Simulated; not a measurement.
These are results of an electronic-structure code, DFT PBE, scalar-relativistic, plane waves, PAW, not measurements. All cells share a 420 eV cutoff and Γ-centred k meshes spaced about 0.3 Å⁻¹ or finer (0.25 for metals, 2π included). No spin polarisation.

Temperature and zero-point effects are left out.

Two forms of Ga₆GeTe were relaxed alike.

A.

```xyz
8
Lattice="6.1274 0.0000 0.0000 -3.0637 5.3065 0.0000 0.0000 0.0000 5.2661" Properties=species:S:1:pos:R:3 pbc="T T T"
Ga    1.5128    0.8734    2.6330
Ga    4.6146    0.8734    2.6330
Ga    3.0637    3.5596    2.6330
Ga    4.5717    2.6395    0.0000
Ga    1.5557    2.6395    0.0000
Ga    3.0637    0.0276    0.0000
Ge    0.0000    0.0000    0.0000
Te    0.0000    3.5377    2.6330
```

B.

```xyz
8
Lattice="4.3027 0.0000 0.0000 0.0000 4.3027 0.0000 0.0000 0.0000 9.1679" Properties=species:S:1:pos:R:3 pbc="T T T"
Ga    0.0000    2.1514    7.0663
Ga    0.0000    0.0000    4.5839
Ga    2.1514    0.0000    7.0663
Ga    2.1514    2.1514    0.0000
Ga    0.0000    2.1514    2.1015
Ga    2.1514    0.0000    2.1015
Ge    0.0000    0.0000    0.0000
Te    2.1514    2.1514    4.5839
```

**Question.** Which is lower in energy, and by how much?

**Answer.** B is lower, by 20 meV/atom. A has space group P-6m2 (No. 187), 21.4 Å³/atom and no gap on its mesh; B has space group P4/mmm (No. 123), 21.2 Å³/atom and no gap. Counting Ga atoms around Ge and Te (those within 1.25 times the shortest such distance or 1.15 times the sum of covalent radii, 1.27 where that leaves under three; the shortest distance is added where it exceeds 1.18 times the sum of covalent radii), A has Ge 12 from 3.1 Å, Te 12 and B has Ge 12 from 3.0 Å, Te 12. Even the lower one lies +0.07 eV/atom against the reference forms of the elements (uncorrected), so neither is stable at this level. In A, around Ga on its first site lie 8 Ga at 3.03–3.17 Å, 2 Te at 3.06 Å and 2 Ge at 3.16 Å; around Ge lie 12 Ga at 3.06–3.16 Å; around Te lie 12 Ga at 3.06–3.19 Å; 1 more site not described. In B, Ga on a site of symmetry 2mm is surrounded by 2 Ge at 3.01 Å, 6 Ga at 3.01–3.04 Å, 2 Ga at 3.28 Å and 2 Te at 3.28 Å; Ge is surrounded by 12 Ga at 3.01–3.04 Å; around Te lie 4 Ga at 3.04 Å and 8 Ga at 3.28 Å; 2 more sites not described. Both come from trial cells of a structure search, whose lowest cell (P1, 22.0 Å³/atom) lies 39 meV/atom below the lower of the two.

For metals, differences of a few meV/atom aren't resolved. These runs have no spin–orbit coupling, which can matter for Te. Cells relaxed within their symmetry can be saddle points. Some structure types and database cells were kept out of the candidates from the start, so a known form may be missing.

Time and hardware: 3 of the runs behind this (PBE cell relaxation; inputs of 8 atoms) took 2.7 to 4.5 min of wall time each, on 1 to 4 threads of Arm Neoverse V2. Launch command of the longest: `dft run input.yaml --threads 4 --pin off --max-ram 10240MiB --backend cpu --events-out ev --progress --plain --runs-dir out`. The hosts were shared with other jobs. The program was a development build.
